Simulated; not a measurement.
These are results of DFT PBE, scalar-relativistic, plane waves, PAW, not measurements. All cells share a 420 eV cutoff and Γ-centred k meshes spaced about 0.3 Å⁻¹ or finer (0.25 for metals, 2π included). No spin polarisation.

Temperature and zero-point effects are left out.

Two relaxed structures of W5C:

1.

```xyz
6
Lattice="-1.5709 1.5709 8.8289 1.5709 -1.5709 8.8289 1.5709 1.5709 -8.8289" Properties=species:S:1:pos:R:3 pbc="T T T"
W     0.0000    0.0000   10.8908
W     0.0000    0.0000    6.7670
W     0.0000    0.0000    0.0000
W     0.0000    0.0000   14.0707
W     0.0000    0.0000    3.5871
C     0.0000    0.0000    8.8289
```

2.

```xyz
6
Lattice="-3.2060 3.2060 2.1184 3.2060 -3.2060 2.1184 3.2060 3.2060 -2.1184" Properties=species:S:1:pos:R:3 pbc="T T T"
W     0.0000    0.0000    0.0000
W     3.9257    1.2318    0.0000
W     1.2318    2.4862    0.0000
W    -0.7198    1.9741    2.1184
W     1.9741    0.7198    2.1184
C     0.0000    0.0000    2.1184
```

Question: Which is lower in energy, and by how much?

Answer: Cell 1 is lower, by 34 meV/atom. Cell 1 has space group I4/mmm (No. 139), 14.5 Å³/atom and no gap on its mesh; cell 2 has space group I4/m (No. 87), 14.5 Å³/atom and no gap. Even the lower one lies +0.16 eV/atom against the reference forms of the elements (uncorrected), so neither is stable at this level. In cell 1, W on a site of symmetry 4mm is surrounded by 1 C at 2.06 Å, 4 W at 2.69 Å and 9 W at 3.03–3.18 Å; W on a site of symmetry 4/mmm is surrounded by 4 C at 2.22 Å and 12 W at 3.03–3.14 Å; C has 2 W at 2.06 Å and 4 W at 2.22 Å; 1 more site not described. In cell 2, W on a site of symmetry 4/m has 2 C at 2.12 Å, 4 W at 2.77 Å and 8 W at 2.98 Å; W on a site of symmetry m has 1 C at 2.10 Å and 12 W at 2.77–2.98 Å; C has 6 W at 2.10–2.12 Å. Both come from trial cells of a structure search.

These runs have no spin–orbit coupling, which can matter for W. Cells relaxed within their symmetry can be saddle points.

Wall-clock times, where recorded: PBE cell relaxation (2 runs, 6 atoms), 2.6 to 4.3 min each on one thread; PBE phonon run, 32 min on 3 threads. They ran on Arm Neoverse V2. Launch command of the longest: `dft run input.yaml --threads 3 --pin off --max-ram 7680MiB --backend cpu --events-out ev --progress --plain --runs-dir out`. This isn't a like-for-like benchmark. The hosts were shared, and the program was a development build.
